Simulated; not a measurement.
Computed with an electronic-structure code, DFT PBE, scalar-relativistic, plane waves, PAW. Settings: cutoff 420 eV, Γ-centred meshes spaced at most about 0.3 Å⁻¹, and about 0.25 Å⁻¹ or finer for metals (2π included), Gaussian smearing. No spin polarisation.

Each guess is relaxed in cell and atoms at zero pressure, on a coarse mesh first where it starts far from rest and then on a converged one. The steps can't lower the symmetry of the start, but it can rise. Energies are static (0 K, no zero-point motion).

Two unrelaxed guesses for Li3ZrN2:

A.

Space group Pm (No. 6). a = 4.106 Å, b = 2.918 Å, c = 4.856 Å, α = 90.00°, β = 90.84°, γ = 90.00°
```csv
atom,site,symmetry,x,y,z
Li,1b,m,0.7085,0.5000,0.1398
Li,1a,m,0.7784,0.0000,0.6396
Li,1a,m,0.2239,0.0000,0.3639
Zr,1b,m,0.2857,0.5000,0.8541
N,1b,m,0.5032,0.5000,0.5002
N,1a,m,0.0002,0.0000,0.0024
```

B.

Space group P-6m2 (No. 187). a = 3.243 Å, b = 3.243 Å, c = 7.886 Å, α = 90.00°, β = 90.00°, γ = 120.00°
```tsv
atom	site	symmetry	x	y	z
Li	2h	3m.	0.3333	0.6667	0.8849
Li	1d	-6m2	0.3333	0.6667	0.5000
Zr	1a	-6m2	0.0000	0.0000	0.0000
N	2g	3m.	0.0000	0.0000	0.3286
```

Problem. Which guess leads to the lower structure, and by how much?

Solution. A ends lower, by 0.67 eV/atom. A: Pm at 9.7 Å³/atom → Pm at 13.3 Å³/atom; B: P-6m2 at 12.0 Å³/atom → P-6m2 at 14.4 Å³/atom. Counting N atoms around Li and Zr (those within 1.25 times the shortest such distance or 1.15 times the sum of covalent radii, 1.27 where that leaves under three; a plus sign parts nearer from farther groups; the shortest distance is added where it exceeds 1.18 times the sum of covalent radii; a slash parts the counts of unlike sites), the end of A has Li 1+2/3, Zr 3 and the end of B has Li 3/6 from 2.9 Å, Zr 2. End of A. Conventional cell: a = 4.843 Å, b = 3.392 Å, c = 4.858 Å, β = 90.6°. Li on its first site is surrounded by 1 N at 2.07 Å, 2 N at 2.36 Å, 1 Zr at 2.82 Å, 4 Li at 2.84 Å, 4 Li at 3.12–3.20 Å, 1 Zr at 3.28 Å and 2 Li at 3.39 Å; Zr has 3 N at 2.02–2.07 Å, 1 Li at 2.82 Å, 8 Li at 2.99–3.10 Å, 1 Li at 3.28 Å and 2 Zr at 3.39 Å; N on its first site is surrounded by 1 Zr at 2.02 Å and 5 Li at 2.05–2.15 Å; 3 more sites not described. End of B. Conventional cell: a = 3.445 Å, c = 8.415 Å. Li on a site of symmetry 3m is surrounded by 3 N at 1.99 Å, 1 Li at 2.18 Å and 3 Zr at 2.84 Å; Zr is surrounded by 2 N at 2.03 Å, 6 Li at 2.84 Å and 6 Zr at 3.44 Å; N has 3 Li at 1.99 Å and 1 Zr at 2.03 Å; 1 more site not described.

Ends held by symmetry can be saddle points. Neither end is the lowest form computed: that has space group P4mm (No. 99) and lies 98 meV/atom below the better end. Some candidate types were left out of the draw beforehand, so a known form may be missing.
